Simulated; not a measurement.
Theory: DFT PBE, scalar-relativistic, plane waves, PAW. All cells share a 420 eV cutoff and Γ-centred k meshes spaced at most about 0.3 Å⁻¹ (about 0.25 or finer for metals, 2π included). No spin polarisation.

Each guess is relaxed in cell and atoms at zero pressure, on a coarse mesh first where it starts far from rest and then on a converged one. The steps can't lower the symmetry of the start, but it can rise. Energies are static (0 K, no zero-point motion).

Two unrelaxed guesses for La2Zr2O:

A.

```cif
data_structure
_symmetry_space_group_name_H-M 'P6/mmm'
_symmetry_Int_Tables_number 191
_cell_length_a 3.7738
_cell_length_b 3.7738
_cell_length_c 5.4708
_cell_angle_alpha 90.000
_cell_angle_beta 90.000
_cell_angle_gamma 120.000
_cell_volume 67.47
loop_
_atom_site_label
_atom_site_type_symbol
_atom_site_symmetry_multiplicity
_atom_site_Wyckoff_symbol
_atom_site_fract_x
_atom_site_fract_y
_atom_site_fract_z
_atom_site_occupancy
La1 La 2 d 0.33333 0.66667 0.50000 1
Zr1 Zr 2 e 0.00000 0.00000 0.64200 1
O1 O 1 a 0.00000 0.00000 0.00000 1
```

B.

```cif
data_structure
_symmetry_space_group_name_H-M 'I4/mmm'
_symmetry_Int_Tables_number 139
_cell_length_a 3.9646
_cell_length_b 3.9646
_cell_length_c 13.4997
_cell_angle_alpha 90.000
_cell_angle_beta 90.000
_cell_angle_gamma 90.000
_cell_volume 212.19
loop_
_atom_site_label
_atom_site_type_symbol
_atom_site_symmetry_multiplicity
_atom_site_Wyckoff_symbol
_atom_site_fract_x
_atom_site_fract_y
_atom_site_fract_z
_atom_site_occupancy
La1 La 4 d 0.50000 0.00000 0.25000 1
Zr1 Zr 4 e 0.00000 0.00000 0.34400 1
O1 O 2 a 0.00000 0.00000 0.00000 1
```

**Question.** Do they relax into the same structure? If not, which is lower?

**Answer.** No. A ends lower, by 1.09 eV/atom. A: P6/mmm at 13.5 Å³/atom → P6/mmm at 38.0 Å³/atom; B: I4/mmm at 21.2 Å³/atom → I4/mmm at 25.4 Å³/atom. Counting La or Zr atoms around O (for each partner element, those within 1.25 times its shortest distance or 1.15 times the sum of covalent radii, where it is the nearest in units of that sum or under 1.3; the shortest distance is added where it is long for a bond), the end of A has O 2 and the end of B has O 8 from 3.0 Å. End of A. Conventional cell: a = 5.676 Å, c = 6.807 Å. La has 3 La at 3.28 Å and 6 Zr at 3.59 Å; Zr has 1 O at 1.94 Å, 1 Zr at 2.93 Å and 6 La at 3.59 Å; O is surrounded by 2 Zr at 1.94 Å. End of B. Conventional cell: a = 3.945 Å, c = 16.301 Å. La is surrounded by 4 La at 2.79 Å, 4 Zr at 3.50 Å and 4 La at 3.95 Å; Zr has 1 Zr at 2.38 Å, 4 O at 3.03 Å and 4 La at 3.50 Å; O has 8 Zr at 3.03 Å.

Ends held by symmetry can be saddle points. Neither end is the lowest form computed: that has space group P-3m1 (No. 164) and lies 0.64 eV/atom below the better end. Some types were kept out of the candidates beforehand, so the set may lack a known form.
